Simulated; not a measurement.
## HfSn$_{3}$Se$_{8}$ (P-3m1) at 2 levels of theory

One geometry, relaxed with PBE; plane waves with PAW potentials, scalar-relativistic. No spin polarisation. Gaps are the least over mesh and band path; pressure is positive in compression.

```xyz
12
Lattice="7.7133 0.0000 0.0000 -3.8567 6.6799 0.0000 0.0000 0.0000 6.9873" Properties=species:S:1:pos:R:3 pbc="T T T"
Hf    0.0000    0.0000    0.0000
Sn    1.9283    3.3400    0.0000
Sn    3.8567    0.0000    0.0000
Sn   -1.9283    3.3400    0.0000
Se    3.8567    4.4898    5.3874
Se    5.8166    1.0951    5.3874
Se    0.0000    4.4533    5.4056
Se    1.8967    1.0951    5.3874
Se    1.9599    5.5849    1.5999
Se    3.8567    2.2266    1.5817
Se   -1.9599    5.5849    1.5999
Se    0.0000    2.1901    1.5999
```

```json
{"level": "PBE", "cutoff (eV)": "420", "k mesh": "6×6×6", "gap (eV)": "0.27", "pressure (GPa)": "0.0"}
```

Task: What comes out on the same cell with r2SCAN?

Result:
| level | cutoff (eV) | k mesh | gap (eV) | pressure (GPa) |
| --- | --- | --- | --- | --- |
| r2SCAN | 500 | 6×6×6 | 0.53 | -1.7 |

Spin-orbit coupling matters for the bands of heavy elements and is left out. The cell holds layers, chains or molecules and no dispersion correction was added, so their binding is poorly described.

Another cell of HfSn3Se8 relaxed alike, in P-3m1, lies 40 meV/atom lower, so this cell isn't the stable form at this level.

The cell was found from a structure generator's guess, not taken from experiment.

Wall-clock times with 12 atoms in the input, where recorded: PBE cell relaxation (2 runs), 92 s to 1.9 min each; PBE single point, 2.9 min; r2SCAN single point, 5.1 min. They ran on one thread of Intel Xeon 6975P-C (Granite Rapids). The times give a sense of scale, and aren't a controlled comparison. The hosts were shared, and the program was a development build.
